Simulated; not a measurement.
Theory: DFT PBE, scalar-relativistic, plane waves, PAW. All cells share a 420 eV cutoff and Γ-centred k meshes spaced at most about 0.3 Å⁻¹ (2π included). No spin polarisation.

Each guess is relaxed in cell and atoms at zero pressure, on a coarse mesh first where it starts far from rest and then on a converged one. The steps can't lower the symmetry of the start, but it can rise. Energies are static (0 K, no zero-point motion).

Two unrelaxed guesses for GaAgC₄N₄:

Guess 1.

```xyz
10
Lattice="5.9779 0.0000 0.0000 0.0000 5.9779 0.0000 0.0000 0.0000 5.9779" Properties=species:S:1:pos:R:3 pbc="T T T"
Ga    2.9889    2.9889    2.9889
Ag    0.0000    0.0000    0.0000
C     1.1674    1.1674    1.1674
C     1.1674    4.8105    4.8105
C     4.8105    1.1674    4.8105
C     4.8105    4.8105    1.1674
N     1.8429    1.8429    1.8429
N     1.8429    4.1350    4.1350
N     4.1350    1.8429    4.1350
N     4.1350    4.1350    1.8429
```

Guess 2.

```xyz
10
Lattice="3.6575 -3.6607 0.0000 3.6575 3.6607 0.0000 0.0000 0.0000 7.3214" Properties=species:S:1:pos:R:3 pbc="T T T"
Ga    3.6575    0.0000    3.6607
Ag    0.0000    0.0000    0.0000
C     3.6575    2.2309    5.8916
C     3.6575   -2.2309    1.4298
C     3.6575    2.2309    1.4298
C     3.6575   -2.2309    5.8916
N     3.6575    1.4036    5.0643
N     3.6575   -1.4036    2.2571
N     3.6575    1.4036    2.2571
N     3.6575   -1.4036    5.0643
```

Question: Which guess leads to the lower structure, and by how much?

Answer: Guess 1 ends lower, by 261 meV/atom. Guess 1: P-43m at 21.4 Å³/atom → P-43m at 22.0 Å³/atom; Guess 2: Cmmm at 19.6 Å³/atom → Cmmm at 24.4 Å³/atom. The shortest distance is 1.17 Å (C–N) in the end of guess 1 and 1.17 Å (C–N) in the end of guess 2. End of guess 1. Conventional cell: a = 6.034 Å. Ga is surrounded by 4 N at 1.88 Å; Ag has 4 C at 2.17 Å; around C lie 1 N at 1.17 Å and 1 Ag at 2.17 Å; N is surrounded by 1 C at 1.17 Å and 1 Ga at 1.88 Å. End of guess 2. Conventional cell: a = 7.769 Å, b = 8.106 Å, c = 7.737 Å. Ga has 4 N at 1.94 Å; around Ag lie 4 C at 2.37 Å; around C lie 1 N at 1.17 Å and 1 Ag at 2.37 Å; around N lie 1 C at 1.17 Å and 1 Ga at 1.94 Å.

Ends held by symmetry can be saddle points. Even the lowest of the cells shown lies +0.40 eV/atom against the elements. No dispersion correction is applied, so the spacing and binding between layers, chains or molecules are poorly described (Cmmm), and this can change margins and order among such cells. Some candidate types were left out of the draw beforehand, so a known form may be missing.
